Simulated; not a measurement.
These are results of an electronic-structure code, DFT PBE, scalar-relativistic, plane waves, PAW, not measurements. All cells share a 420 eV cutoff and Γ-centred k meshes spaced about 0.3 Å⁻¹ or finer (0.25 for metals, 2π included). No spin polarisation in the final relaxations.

All energies are static (0 K, no zero-point motion). All come from trial cells, and lower structures may exist.

Problem. Which of these relaxed structures of SnC₂ is the lowest in energy?
1.

```
CELL_PARAMETERS angstrom
4.32661 0.00000 0.00000
0.00000 5.44350 0.00000
0.00000 0.00000 3.44022
ATOMIC_POSITIONS crystal
Sn 0.00000 0.00000 0.00000
Sn 0.50000 0.50000 0.50000
C 0.11993 0.42448 0.00000
C 0.88007 0.57552 0.00000
C 0.61993 0.07552 0.50000
C 0.38007 0.92448 0.50000
```

2.

```
CELL_PARAMETERS angstrom
4.29247 0.00000 0.00000
-2.14623 3.71739 0.00000
0.00000 0.00000 11.42918
ATOMIC_POSITIONS crystal
Sn 0.00000 0.00000 0.50000
Sn 0.33333 0.66667 0.36097
Sn 0.66667 0.33333 0.63903
C 0.66665 0.00000 0.00000
C 0.00000 0.33335 0.00000
C 0.33335 0.33335 0.00000
C 0.66665 0.66665 0.00000
C 0.33335 0.00000 0.00000
C 0.00000 0.66665 0.00000
```

3.

```
CELL_PARAMETERS angstrom
1.73753 1.00316 3.91679
-1.73753 1.00316 3.91679
0.00000 -2.00632 3.91679
ATOMIC_POSITIONS crystal
Sn 0.50000 0.50000 0.50000
C 0.05631 0.05631 0.05631
C 0.94369 0.94369 0.94369
```

Solution. 2. It has space group P-3m1 (No. 164); the next, 3, with space group R-3m (No. 166), lies 0.87 eV/atom higher. Counting C atoms around Sn (those within 1.25 times the shortest such distance or 1.15 times the sum of covalent radii, 1.27 where that leaves under three; a plus sign parts nearer from farther groups; the shortest distance is added where it exceeds 1.18 times the sum of covalent radii; a slash parts the counts of unlike sites), the lowest has Sn 6+6 from 4.4 Å/48 from 5.9 Å and the next has Sn 6. The lowest holds C–C nets (shortest 1.43 Å); the next holds C–C pairs (shortest 1.32 Å). Even the lowest lies +0.13 eV/atom against the elements.

Weakly bound directions are ill-defined at this level, which has no dispersion term (P-3m1), and this can change margins and order among such cells. The P-3m1 cell has imaginary phonons, to 50i cm⁻¹, and moving its atoms led to a cell 57 meV/atom lower. Without a clear test, and held by symmetry: R-3m and Pnnm. Some types were kept out of the candidates beforehand, so the set may lack a known form.

Timing: 6 of the runs behind this (PBE cell relaxation; inputs of 3 to 9 atoms) needed 15 to 93 s of wall time each (median 33 s), on one thread of Intel Xeon Platinum 8259CL (Skylake/Cascade Lake). Launch command: `dft run input.yaml --threads 1 --pin off --max-ram 2560MiB --backend cpu --events-out ev --progress --plain --runs-dir out`. The hosts were shared, and the program was a development build.
